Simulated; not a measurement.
**Structure optimisation: beryllium, beta-Sn type**

Theory: DFT, BLYP, plane waves (420 eV) with PAW, scalar-relativistic. (PAW data from PBE, frozen cores regenerated.)

k-point mesh 16×16×11, Fermi-Dirac smearing 0.1 eV, no spin polarisation. Cell and atoms relax.

Starting structure:

```
Be
1.0
    -1.98325    1.98325    1.08285
     1.98325   -1.98325    1.08285
     1.98325    1.98325   -1.08285
Be
2
Direct
  0.00000 0.00000 0.00000
  0.75000 0.25000 0.50000
```

Task: The pressure at the start is 9.1 GPa. By how much does the volume change?

Result: From 8.52 to 7.93 Å³ per atom, -6.9 %. The final cell has a = 2.271 Å, c = 3.550 Å (c/a = 1.563).

The cell has left the beta-Sn structure type; it ends in P6_3/mmc.

Task: How much energy does the relaxation gain?

Result: 769.9 meV per atom.

Path of the relaxation (the plane waves are chosen anew near the end, which can shift the energy a little):

| step | E − E(final) (meV/atom) | V (Å³/atom) | P (GPa) | max force (eV/Å) |
| --- | --- | --- | --- | --- |
| 0 | 769.92 | 8.518 | 9.11 | 0.005 |
| 1 | 714.28 | 8.893 | 5.48 | 0.035 |
| 2 | 685.33 | 9.312 | 2.52 | 0.056 |
| 3 | 661.04 | 9.526 | 0.54 | 0.129 |
| 4 | 612.63 | 9.620 | -1.34 | 0.189 |
| 5 | 531.43 | 9.542 | -3.02 | 0.238 |
| 6 | 432.27 | 9.266 | -3.65 | 0.251 |
| 7 | 318.14 | 8.907 | -3.59 | 0.202 |
| 8 | 192.81 | 8.596 | -4.15 | 0.123 |
| 9 | 91.03 | 8.186 | -2.25 | 0.054 |
| 10 | 26.52 | 7.790 | 2.07 | 0.108 |
| 11 | 9.11 | 7.883 | 0.25 | 0.001 |
| 12 | 8.96 | 7.897 | 0.00 | 0.003 |
| 13 | 8.96 | 7.897 | 0.00 | 0.001 |
| 14 | 0.20 | 7.897 | 0.54 | 0.004 |
| 15 | 0.01 | 7.926 | 0.05 | 0.000 |
| 16 | 0.01 | 7.929 | 0.01 | 0.000 |
| 17 | 0.00 | 7.929 | 0.01 | 0.000 |

The k-point mesh keeps fewer symmetry operations than the starting structure has, so the cell can leave it.

Timing: the BLYP relaxation behind this (2 atoms in its input) took 59 s of wall time on 2 threads of Arm Neoverse V1. The command was `dft run input.yaml --threads 2 --pin off --max-ram 5120MiB --backend cpu --events-out ev --progress --plain --runs-dir out`. The host was shared, so the time is rough. The program was a development build.
